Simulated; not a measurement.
The calculation used DFT PBE, scalar-relativistic, plane waves, PAW. All cells share a 420 eV cutoff and Γ-centred k meshes spaced at most about 0.3 Å⁻¹ (about 0.25 or finer for metals, 2π included). No spin polarisation.

These are static total energies at zero pressure.

Two forms of ScSb₂N₃ were relaxed alike.

A.

```xyz
6
Lattice="4.7818 0.0000 0.0000 0.0000 4.7818 0.0000 0.0000 0.0000 4.3429" Properties=species:S:1:pos:R:3 pbc="T T T"
Sc    0.0000    0.0000    0.0000
Sb    2.3909    0.0000    2.1714
Sb    0.0000    2.3909    2.1714
N     2.3909    0.0000    0.0000
N     0.0000    2.3909    0.0000
N     0.0000    0.0000    2.1714
```

B.

```xyz
6
Lattice="2.9631 1.7108 3.0701 -2.9631 1.7108 3.0701 0.0000 -3.4215 3.0701" Properties=species:S:1:pos:R:3 pbc="T T T"
Sc    0.0000    0.0000    0.0000
Sb    0.0000    0.0000    6.4125
Sb    0.0000    0.0000    2.7978
N     0.0000   -1.7108    1.5351
N     1.4816    0.8554    1.5351
N    -1.4816    0.8554    1.5351
```

Problem. Which form is favoured at zero pressure, and by what margin per atom?

Solution. B is lower, by 187 meV/atom. A has space group P4/mmm (No. 123), 16.6 Å³/atom and no gap on its mesh; B has space group R-3m (No. 166), 15.6 Å³/atom and no gap. Counting N atoms around Sb and Sc (those within 1.25 times the shortest such distance or 1.15 times the sum of covalent radii, 1.27 where that leaves under three; a plus sign parts nearer from farther groups), A has Sc 2+4, Sb 2+2 and B has Sc 6, Sb 3. The denser one is the lower, and pressure would at first widen the difference. In A, around Sc lie 2 N at 2.17 Å, 4 N at 2.39 Å and 8 Sb at 3.23 Å; Sb is surrounded by 2 N at 2.17 Å, 2 N at 2.39 Å and 4 Sc at 3.23 Å; around N on a site of symmetry mmm lie 2 Sb at 2.17 Å and 2 Sc at 2.39 Å; 1 more site not described. In B, Sc has 6 N at 2.30 Å and 2 Sb at 2.80 Å; Sb has 3 N at 2.13 Å and 1 Sc at 2.80 Å; N has 2 Sb at 2.13 Å and 2 Sc at 2.30 Å. Both come from invented guesses.

These runs have no spin–orbit coupling, which can matter for Sb. Cells relaxed within their symmetry can be saddle points.
